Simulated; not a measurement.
This NbMo3S8 structure is the end of a relaxation. The cell was found from a structure generator's guess, not taken from experiment.

The calculation used an electronic-structure code, DFT PBE, scalar-relativistic, plane waves, PAW. Cutoff 420 eV, Γ-centred mesh, Gaussian smearing, no spin polarisation.

```yaml
crystal:
  lattice:
    - [3.25574, 0.00000, 0.00000]
    - [-1.62787, 2.81955, 0.00000]
    - [0.00000, 0.00000, 26.55632]
  atoms:
    - { symbol: Nb, position: [0.00000, 0.00000, 0.50000] }
    - { symbol: Mo, position: [0.00000, 0.00000, 0.00000] }
    - { symbol: Mo, position: [0.00000, 0.00000, 0.24935] }
    - { symbol: Mo, position: [0.00000, 0.00000, 0.75065] }
    - { symbol: S, position: [0.33333, 0.66667, 0.05836] }
    - { symbol: S, position: [0.33333, 0.66667, 0.30769] }
    - { symbol: S, position: [0.33333, 0.66667, 0.56003] }
    - { symbol: S, position: [0.33333, 0.66667, 0.80904] }
    - { symbol: S, position: [0.66667, 0.33333, 0.19096] }
    - { symbol: S, position: [0.66667, 0.33333, 0.43997] }
    - { symbol: S, position: [0.66667, 0.33333, 0.69231] }
    - { symbol: S, position: [0.66667, 0.33333, 0.94164] }
```

Energies over the elements count from the elements' standard structures at the same level, with no fitted energy shifts.

(1) Find its symmetry and describe it.

(2) What is its formation energy per atom?

(3) Is it a metal?

Results:

(1) P-3m1 (No. 164). Conventional cell: a = 3.256 Å, c = 26.556 Å. Nb has 6 S at 2.46 Å; Mo on a site of symmetry -3m has 6 S at 2.44 Å; Mo on a site of symmetry 3m is surrounded by 6 S at 2.44 Å; around S on its first site lie 3 Mo at 2.44 Å; 3 more sites not described.

(2) −0.70 eV/atom. It lies below the elements, which doesn't yet make it stable against other compounds or structures.

(3) Yes, bands cross the Fermi level on the 12×12×2 mesh.

The last run used a 12×12×2 mesh (in the run's order of axes) for its 12-atom cell and Gaussian smearing of 0.10 eV. No dispersion correction is applied, so the spacing and binding between layers, chains or molecules are poorly described. An odd number of electrons in the primitive cell allows no gap without spin; a larger cell or a magnetic state could open one. The reference form of S is held partly by dispersion forces, which this level lacks. Symmetry constrained the relaxation, so the result can be a saddle point.

Wall time of the runs with 12 atoms in the input, where recorded: PBE single point, 2.9 s; PBE cell relaxation (2 runs), 14 to 15 s each. They ran on 4 threads of AMD EPYC 9B45 (Zen 5). Launch command: `dft run input.yaml --threads 4 --pin off --max-ram 8192MiB --backend cpu --events-out ev --progress --plain --runs-dir out`. Each time covers all that its run computed. The hosts were shared with other jobs. The program was a development build.
